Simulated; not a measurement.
Input and command of a plane-wave DFT calculation:

```yaml
crystal:
  lattice:
    - [3.2470696679, 0.0, 0.0]
    - [-1.6235348339, 2.8120448203, 0.0]
    - [0.0, 0.0, 32.0]
  atoms:
    - { symbol: W, position: [0.0, 0.0, 0.5] }
    - { symbol: Se, position: [0.3333333333, 0.6666666667, 0.5542426158] }
    - { symbol: Se, position: [0.6666666667, 0.3333333333, 0.4457573842] }
  periodic: [true, true, false]
basis:
  ecutwfc: 420
kpoints:
  mp_grid: { grid: [12, 12, 1] }
hamiltonian:
  xc: pbe
  dispersion: d3bj
scf:
  occupations: { method: gaussian, width: 0.1 }
output:
  forces: true
  stress: true
  eigenvalues: true
  write_density: true
  write_potential: true
  elf: true
  volumetric_format: npy
relax:
  adjacent_minimum: "off"
  f_tol: 0.005
  max_steps: 80
  cell: { stress_2d_tol: 0.02 }
```

```bash
dft run input.yaml --threads 1 --pin off --max-ram 2560MiB --backend cpu --events-out ev --progress --plain --runs-dir out
```

Processor: Arm Neoverse V1, 1 thread, on a host shared with other jobs.

How long does it run, and how much memory does it take?

About 39 s on 1 thread of Arm Neoverse V1, with other jobs on the host, peak memory 0.55 GiB. It solves 28 bands at 19 k points (the mesh reduced by the symmetry that the task leaves, which can be less than the crystal's) with about 5819 plane waves (on the last cell), in 20 SCF iterations over 4 ionic steps.
